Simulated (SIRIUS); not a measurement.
## CuO in SIRIUS: the effect of functional

Crystal: CuO.

```
Cu O
1.0
     2.83633    0.00000    0.00000
    -1.41816    2.45633    0.00000
     0.00000    0.00000    2.76811
Cu O
1 1
Direct
  0.00000 0.00000 0.00000
  0.66667 0.33333 0.50000
```

Measurements of this composition are mostly on another form, of space group No. 15.

Alike in all runs:

| Property | Result |
| --- | --- |
| Program | SIRIUS 7.10.0 |
| Task | single point |
| Potentials or basis | PseudoDojo 0.4.1 PBE standard (scalar relativistic) |
| Cutoff | 1254 eV |
| Density cutoff | 5016 eV |
| k mesh | 9 × 9 × 8 |
| Occupations | fermi-dirac, width 0.05 eV |
| Spin | no spin polarisation |

| functional | pressure (GPa) |
| --- | --- |
| LDA | -16.9 |
| PBEsol | -9.8 |
| RPBE | 4.8 |
| revPBE | 3.2 |
| BLYP | 6.6 |
| PW91 | -1.6 |
| AM05 | -9.7 |
| PBEint | -7.0 |
| B86bPBE | 0.4 |
| EV93PW91 | ? |

What does the run with functional EV93PW91 give?

Pressure 26.1 GPa.

Caveats: the potentials were made for another functional, which shifts forces and pressure; an odd number of electrons without spin polarisation forces a metal; a magnetic or distorted state may lie lower; the run has no spin polarisation; the potentials were made for a functional far from this one (some runs).

Runs at the PBE level aren't shown here.

Timing: 10 timed runs behind this (inputs of 2 atoms) took 51 to 52 s of wall time each (median 51 s), on one thread of Arm Neoverse V1. Among them: PBEint single point, 51 s; EV93PW91 single point, 51 s; AM05 single point, 51 s; PBEsol single point, 51 s; revPBE single point, 52 s; LDA single point, 52 s. Each time covers all that its run computed. The hosts were shared, so the times are rough.
